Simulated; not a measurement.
All numbers below come from DFT PBE, scalar-relativistic, plane waves, PAW. All cells share a 420 eV cutoff and Γ-centred k meshes spaced at most about 0.3 Å⁻¹ (about 0.25 or finer for metals, 2π included). No spin polarisation.

Temperature and zero-point effects are left out.

Compare these two cells of Li₄Zr₃O, each relaxed at this level.

A.

```
Li Zr O
1.0
     3.25203    0.00000    0.00000
     0.00000    3.25203    0.00000
     0.00000    0.00000   12.34742
Li Zr O
4 3 1
Cartesian
  0.0000 1.6260 11.2015
  1.6260 0.0000 11.2015
  0.0000 1.6260 1.1459
  1.6260 0.0000 1.1459
  1.6260 1.6260 4.0273
  1.6260 1.6260 8.3201
  0.0000 0.0000 6.1737
  0.0000 0.0000 0.0000
```

B.

```
Li Zr O
1.0
     3.20677    0.00000    0.00000
    -1.60338    2.77714    0.00000
     0.00000    0.00000   17.73487
Li Zr O
4 3 1
Direct
  0.00000 0.00000 0.85365
  0.66667 0.33333 0.44281
  0.33333 0.66667 0.58187
  0.66667 0.33333 0.71525
  0.33333 0.66667 0.99582
  0.66667 0.33333 0.14952
  0.33333 0.66667 0.29302
  0.00000 0.00000 0.07506
```

Question: Which is lower in energy, and by how much?

Answer: B is lower, by 65 meV/atom. A has space group P4/mmm (No. 123), 16.3 Å³/atom and no gap on its mesh; B has space group P3m1 (No. 156), 19.7 Å³/atom and no gap. Counting Li or Zr atoms around O (for each partner element, those within 1.25 times its shortest distance or 1.15 times the sum of covalent radii, where it is the nearest in units of that sum or under 1.3), A has O 8 and B has O 6. The lower one is the more open, so pressure narrows the difference. In A, around Li lie 2 O at 1.99 Å, 5 Li at 2.29–2.30 Å, 8 Li at 3.25 Å and 2 Zr at 3.31 Å; Zr on a site of symmetry 4mm is surrounded by 8 Zr at 3.15–3.25 Å and 4 Li at 3.31 Å; around O lie 8 Li at 1.99 Å; 1 more site not described. In B, Li on its first site has 9 Li at 3.07–3.21 Å and 3 Zr at 3.13 Å; around Zr on its first site lie 3 O at 2.32 Å, 3 Li at 3.13 Å and 9 Zr at 3.21–3.30 Å; O has 6 Zr at 2.27–2.32 Å; 5 more sites not described. Both come from invented guesses. The lowest form computed isn't among them: it has space group I4/mmm (No. 139), 18.6 Å³/atom and lies 39 meV/atom below the best shown.

Cells relaxed within their symmetry can be saddle points. Some types were kept out of the candidates beforehand, so the set may lack a known form.
